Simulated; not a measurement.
**YSb: a single-point run**

The task is a single-point run on YSb. The structure is shown as the input types it. The cell is built on a prototype (zincblende) and needn't be the phase found in nature.

Computed with an electronic-structure code (density functional or hybrid calculation with the settings of its input, plane waves (as first typed), unless a step's input says otherwise).

1 further run of the same task is left out (it didn't finish).

**1. The starting structure**

The structure is cubic, space group F-43m (No. 216). Conventional cell: a = 6.937 Å, b = 6.937 Å, c = 6.937 Å, α = 90.00°, β = 90.00°, γ = 90.00°. Y (site symmetry -43m) has 4 Sb at 3.00 Å as nearest neighbours. Sb (site symmetry -43m) is surrounded by 4 Y at 3.00 Å.

Coordinates:

```cif
data_structure
_symmetry_space_group_name_H-M 'P 1'
_symmetry_Int_Tables_number 1
_cell_length_a 4.9049
_cell_length_b 4.9049
_cell_length_c 4.9049
_cell_angle_alpha 60.000
_cell_angle_beta 60.000
_cell_angle_gamma 60.000
_cell_volume 83.44
loop_
_atom_site_label
_atom_site_type_symbol
_atom_site_fract_x
_atom_site_fract_y
_atom_site_fract_z
_atom_site_occupancy
Y1 Y 0.00000 0.00000 0.00000 1
Sb1 Sb 0.25000 0.25000 0.25000 1
```

**2. The calculation**

Contents of input.yaml:

```yaml
crystal:
  lattice:
    - [0.0, 3.4682596704, 3.4682596704]
    - [3.4682596704, 0.0, 3.4682596704]
    - [3.4682596704, 3.4682596704, 0.0]
  atoms:
    - { symbol: "Y", position: [0.0, 0.0, 0.0] }
    - { symbol: Sb, position: [0.25, 0.25, 0.25] }
kpoints:
  mp_grid: { grid: [4, 4, 4] }
hamiltonian:
  xc: pbe
scf:
  occupations: { method: fixed }
  n_extra_bands: 4
  max_iter: 88
output:
  forces: true
  stress: true
  eigenvalues: true
basis:
  ecutwfc: 120
```

The run is started by

```
$ dft run input.yaml --threads 4 --pin off --max-ram 3686MiB --backend cpu --events-out ev --progress --plain --runs-dir out
```

Q: Will this input give a usable result? If not, why, and what should change?

This run ends as converged, with warnings (cutoff below recommended). It gives a pressure of -20 GPa, which is large.

The suspect setting: basis.ecutwfc is 120. With so few plane waves the basis is incomplete by a wide margin. The potentials' recommended cutoff is 420 eV.

The test: delete basis.ecutwfc (the default then holds).

Timing: of two timed runs behind this (inputs of 2 atoms), the shorter needed 0.55 s of wall time and the longer 0.57 s, on 4 threads of Arm Neoverse V1. Among them: PBE single point, 0.57 s. The hosts were shared, so the times are rough. The program was a development build.
